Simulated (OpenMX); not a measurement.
TiS:

```xyz
2
Lattice="3.3386 0.0000 0.0000 -1.6693 2.8913 0.0000 0.0000 0.0000 4.4988" Properties=species:S:1:pos:R:3 pbc="T T T"
Ti    0.0000    0.0000    2.2494
S     0.0000    0.0000    0.0000
```

The cell was built by a generator and needn't be a form met in nature.

Base run:

```yaml
Program: OpenMX 3.8.5
Functional: PBE
Dispersion: D3
Potentials_or_basis: OpenMX 2013 PBE set, Ti7.0-s3p2d2, S7.0-s2p2d1f1, grid cutoff 400 Ry
k_mesh: 7 × 7 × 5
Occupations: fermi-dirac, width 0.05 eV
Spin: no spin polarisation
```

Its results: band gap on the k mesh none (metal or under the smearing width); pressure -0.7 GPa.

Question: The run is repeated on the same cell with these changes: dispersion from D3 to D3(BJ). What comes out?

Answer: Band gap on the k mesh none (metal or under the smearing width); pressure -2.5 GPa.

Caveats: the basis of atomic orbitals isn't converged, which shifts pressures, moduli and gaps.

Wall time of the runs with 2 atoms in the input: PBE+D3(BJ) single point, 77 s; PBE+D3 single point, 77 s. They ran on one thread of Arm Neoverse V1. The times give a sense of scale, and aren't a controlled comparison. The hosts were shared with other jobs, which can slow a run.
